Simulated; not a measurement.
CaGaSnP: settings compared

Input:

```yaml
crystal:
  lattice:
    - [4.595834, 0.0, 0.0]
    - [-2.297917, 3.98011, 0.0]
    - [0.0, 0.0, 5.340805]
  atoms:
    - { symbol: Ca, position: [0.0, 0.0, 0.0] }
    - { symbol: Ga, position: [0.6667, 0.3333, 0.5509] }
    - { symbol: P, position: [0.6667, 0.3333, 0.8737] }
    - { symbol: Sn, position: [0.3333, 0.6667, 0.4424] }
  symmetry: { tolerance: 0.0003 }
kpoints:
  mp_grid: { grid: [5, 5, 4], shift: [0, 0, 0] }
magnetization:
  spin_polarized: false
scf:
  occupations: { method: fermi_dirac, width: 0.1063 }
hamiltonian:
  pseudopotentials: { kind: paw }
  xc: pbe
basis:
  ecutwfc: 420
output:
  forces: true
  stress: true
  eigenvalues: true
  write_density: true
  write_potential: true
  elf: true
  volumetric_format: npy
```

Run with:

```bash
dft run input.yaml --threads 1 --pin off --max-ram 2560MiB --backend cpu --events-out ev --progress --plain --runs-dir out
```

Origin of the cell: a known structure type with other elements, at an estimated volume, so it need not be a known compound.

Output of this run (shortened):

```
SCF iter   1: F=—  HF=-12376.746187 eV  Δρ=3.22e-3  dr2=2.88e-2
SCF iter   2: F=—  HF=-12376.741556 eV  Δρ=1.98e-3  dr2=1.45e-2
SCF iter   3: F=—  HF=-12376.739106 eV  Δρ=1.28e-3  dr2=2.96e-3
SCF iter   4: F=—  HF=-12376.737753 eV  Δρ=5.47e-4  dr2=6.06e-4
SCF iter   5: F=—  HF=-12376.737710 eV  Δρ=1.96e-4  dr2=5.16e-5
SCF iter   6: F=—  HF=-12376.737705 eV  Δρ=6.94e-5  dr2=6.46e-6
SCF iter   7: F=—  HF=-12376.737708 eV  Δρ=2.56e-5  dr2=9.12e-7
SCF iter   8: F=—  HF=-12376.737709 eV  Δρ=8.18e-6  dr2=1.35e-7
SCF iter   9: F=-12376.737709 eV  HF=-12376.737709 eV  Δρ=3.18e-6  dr2=2.27e-8
SCF 1 converged in 9 iterations: F = -12376.737709 eV  dr2 = 2.27e-8
SCF converged after 9 iterations
Free energy (F): -12376.737709 eV
Harris-Foulkes:  -12376.737709 eV  (|F-HF|=3.05e-9)
Internal energy: -12376.643574 eV  (E = F + TS)
E sigma→0 (E₀):  -12376.690642 eV
Entropy (-TS):   -0.094134 eV (-23.534 meV/atom)
Fermi energy:    8.428781 eV
--- Per-component energies (eV) ---
  E_band       = -302.464264
  E_kinetic    = 661.911247
  E_local      = -4156.071987  (includes V_loc(G=0)·N_el)
  E_nonlocal   = 490.118182
  E_hartree    = 1961.330771
  E_xc         = -655.992932
  E_vxc        = -392.919356  (∫ρ·V_xc dr)
  E_paw        = -7547.278087  (= ΣΔE_a)
  E_vpaw       = -828.162081  (= ΣTr[D̂ρ^β])
  E_aug_tail   = -0.000122  (compensation charges beyond the density's cutoff)
  E_ewald      = -3130.660646
  E_smearing   = -0.094134  (= −TS)
  Σ components = -12376.737709   (vs F -12376.737709, Δ=0.00e0)
--- Forces (eV/Å), atoms counted from 1 ---
  atom   1  Ca     0.000000    -0.000000     0.655576
  atom   2  Ga     0.000000    -0.000000   -18.517545
  atom   3  P      0.000000    -0.000000    19.245371
  atom   4  Sn     0.000000     0.000000    -1.383414
  max |Σ_I F_I| component: 1.24e-5 eV/Å
--- Stress (GPa, compression-positive) ---
        4.377814       0.000000       0.000000
        0.000000       4.377814      -0.000000
        0.000000      -0.000000      57.885702
  P = ⅓ Tr σ = 22.2138 GPa (222.138 kbar)
```

The same input was run again with these changes:

1. `basis.ecutwfc` 420 → "700 eV"
2. `scf.mixing.algorithm` default → anderson; `scf.mixing.beta` default → 0.05; `scf.mixing.ndim` default → 8; `scf.lower_state_search` default → light
3. `basis.xc_grid` default → 4; `scf.occupations.width` 0.1063 → 0.01; `hamiltonian.pseudopotentials` { kind: paw } → { kind: paw, source: jth }
4. `scf.n_extra_bands` default → 2; `hamiltonian.dispersion` default → d3bj; `crystal.symmetry` { tolerance: 0.0003 } → { detect: false }

```json
{"run": "base", "end": "converged", "SCF iterations": "9", "P (GPa)": "22.21", "max force component (eV/Å)": "19.245", "gap on mesh (eV)": "none", "moment (μB)": "–", "ΔE(σ→0) (meV/atom)": "0"}
{"run": "1", "end": "converged", "SCF iterations": "9", "P (GPa)": "22.21", "max force component (eV/Å)": "19.245", "gap on mesh (eV)": "none", "moment (μB)": "–", "ΔE(σ→0) (meV/atom)": "-0.81"}
{"run": "2", "end": "converged", "SCF iterations": "17", "P (GPa)": "22.21", "max force component (eV/Å)": "19.245", "gap on mesh (eV)": "none", "moment (μB)": "–", "ΔE(σ→0) (meV/atom)": "0.00"}
{"run": "3", "end": "converged", "SCF iterations": "9", "P (GPa)": "22.33", "max force component (eV/Å)": "19.363", "gap on mesh (eV)": "none", "moment (μB)": "–", "ΔE(σ→0) (meV/atom)": "–"}
{"run": "4", "end": "converged", "SCF iterations": "9", "P (GPa)": "19.98", "max force component (eV/Å)": "19.248", "gap on mesh (eV)": "none", "moment (μB)": "–", "ΔE(σ→0) (meV/atom)": "–"}
```

Energies are compared only where functional, datasets, charge and starting cell are the same.

Caveats of the base run: the given cell is far from equilibrium, with atoms too close or a volume far off; the k mesh is coarse if the cell is a metal.

Run 3: the cutoff lies below the datasets' advice.

The base run took 4.3 s of wall time on 1 CPU thread(s) of a shared host, from the program's own first density.
